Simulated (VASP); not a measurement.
A run of VASP 6.6.1:

File POSCAR:

```
AgBr
1.0
    0.0000000000      3.1565448017      3.1565448017
    3.1565448017      0.0000000000      3.1565448017
    3.1565448017      3.1565448017      0.0000000000
Ag Br
1 1
Direct
    0.0000000000      0.0000000000      0.0000000000
    0.2500000000      0.2500000000      0.2500000000
```

File INCAR.step1:

```
SYSTEM = AgBr
  PREC = Accurate
  ENCUT = 520
  EDIFF = 1E-6
  ISMEAR = -1
  SIGMA = 0.05
  LREAL = .False.
  LASPH = .True.
  NELM = 100
  ALGO = Normal
  ISIF = 2
  LWAVE = .False.
  LCHARG = .True.
  LMAXMIX = 4
  GGA = PE
  NBANDS = 16
```

KPOINTS.step1

```
Automatic mesh
0
Gamma
  10 10 10
  0 0 0
```

Contents of INCAR.step2:

```
SYSTEM = AgBr
  PREC = Accurate
  ENCUT = 520
  EDIFF = 1E-6
  ISMEAR = -5
  SIGMA = 0.05
  LREAL = .False.
  LASPH = .True.
  NELM = 100
  ALGO = Normal
  ISIF = 2
  LWAVE = .False.
  LCHARG = .False.
  LMAXMIX = 4
  GGA = PE
  LORBIT = 11
  NEDOS = 2001
  ICHARG = 11
```

KPOINTS.step2

```
Automatic mesh
0
Gamma
  15 15 15
  0 0 0
```

Potentials or basis: VASP PAW PBE potentials, release 64 (Ag, Br).

Command:

```console
$ cat potpaw_PBE.64/Ag/POTCAR potpaw_PBE.64/Br/POTCAR > POTCAR
$ cp INCAR.step1 INCAR
$ cp KPOINTS.step1 KPOINTS
$ mpirun -np 1 vasp_std > vasp.out
$ cp INCAR.step2 INCAR
$ cp KPOINTS.step2 KPOINTS
$ mpirun -np 1 vasp_std > vasp.out
```

Hardware: 1 thread of Intel(R) Xeon(R) Platinum 8488C (Sapphire Rapids), with other jobs on the host.

Q: Estimate the wall time of this run.

A: Run time: 68 s on 1 thread of Intel(R) Xeon(R) Platinum 8488C (Sapphire Rapids) (shared host), peak memory 0.27 GiB. Counts: scf iterations 7, k points 120.
